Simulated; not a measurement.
# MgSe: from a first guess to the relaxed zincblende type

First guess:

```yaml
crystal:
  lattice:
    - [0.00000, 3.02585, 3.02585]
    - [3.02585, 0.00000, 3.02585]
    - [3.02585, 3.02585, 0.00000]
  atoms:
    - { symbol: Mg, position: [0.00000, 0.00000, 0.00000] }
    - { symbol: Se, position: [0.25000, 0.25000, 0.25000] }
```

Level of theory: DFT, PBE, PAW with the program's default frozen-core files, scalar-relativistic.

Cell and atoms relax within the symmetry of the start on a 10×10×10 k mesh with 0.03 eV Fermi–Dirac smearing.

The start is built from a prototype, known or not as a phase of this compound; the cutoff is 420 eV.

Q: What is the pressure of the first guess?

A: -1.19 GPa.

Q: What does it relax to?

A: a = 5.996 Å, b = 5.996 Å, c = 5.996 Å, α = 90.00°, β = 90.00°, γ = 90.00° (conventional cell), 26.94 Å³ per atom:
```
CELL_PARAMETERS angstrom
0.00000 2.99794 2.99794
2.99794 0.00000 2.99794
2.99794 2.99794 0.00000
ATOMIC_POSITIONS crystal
Mg 0.00000 0.00000 0.00000
Se 0.25000 0.25000 0.25000
```

Q: How much energy does the relaxation release?

A: 3 meV/atom.

Run time: the run behind this (2 atoms in its input) needed 8 s (wall time) on one thread of Arm Neoverse V2, with a peak memory of 0.35 GiB. The command was `dft run input.yaml --threads 1 --pin off --max-ram 2048MiB --backend cpu --events-out ev --progress --plain --runs-dir out`. The host was shared with other jobs. The program was a development build.
